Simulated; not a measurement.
OsSe: from a trial structure to a relaxed crystal

Computed with an electronic-structure code, DFT PBE, scalar-relativistic, plane waves, PAW. Cutoff 420 eV, Γ-centred k mesh, Gaussian smearing, no spin polarisation in the final step.

The start puts OsSe on the rock salt structure type (Fm-3m, No. 225), with Os in place of Na, Se in place of Cl, at a guessed volume.

```xyz
2
Lattice="0.0000 2.7156 2.7156 2.7156 0.0000 2.7156 2.7156 2.7156 0.0000" Properties=species:S:1:pos:R:3 pbc="T T T"
Os    0.0000    0.0000    0.0000
Se    2.7156    2.7156    2.7156
```

Cell and atoms relax at zero pressure; the relaxation can't lower the symmetry of the start. After a coarse first stage the cell is made exact in the group found at 0.06 Å.

Formation energies are uncorrected and refer to the elements' standard structures at the same level.

**Question.** Describe the relaxed structure.

**Answer.** It keeps Fm-3m (No. 225). The result has the rock salt structure. Conventional cell: a = 5.166 Å. Around Os lie 6 Se at 2.58 Å; around Se lie 6 Os at 2.58 Å.

```
Os Se
1.0
     0.00000    2.58317    2.58317
     2.58317    0.00000    2.58317
     2.58317    2.58317    0.00000
Os Se
1 1
Direct
  0.00000 0.00000 0.00000
  0.50000 0.50000 0.50000
```

**Question.** What are its volume, energy, density and gap?

**Answer.** The volume per atom is 17.24 Å³. The density is 12.97 g/cm³, the energy over the elements is 1.16 eV/atom and the gap on the 18×18×18 mesh is 0 eV (a metal).

The final run used a 18×18×18 mesh on its 2-atom cell and 0.10 eV smearing. For metals, differences of a few meV/atom aren't resolved. Spin–orbit coupling is left out. A later test with randomly moved atoms lowered the energy by 724 meV/atom on a coarse mesh, so it isn't stable against such moves and is likely a saddle point held by symmetry.

Cost: 5 runs of about 23 core-minutes in all, on Intel Xeon Platinum 8375C (Ice Lake) (shared hosts).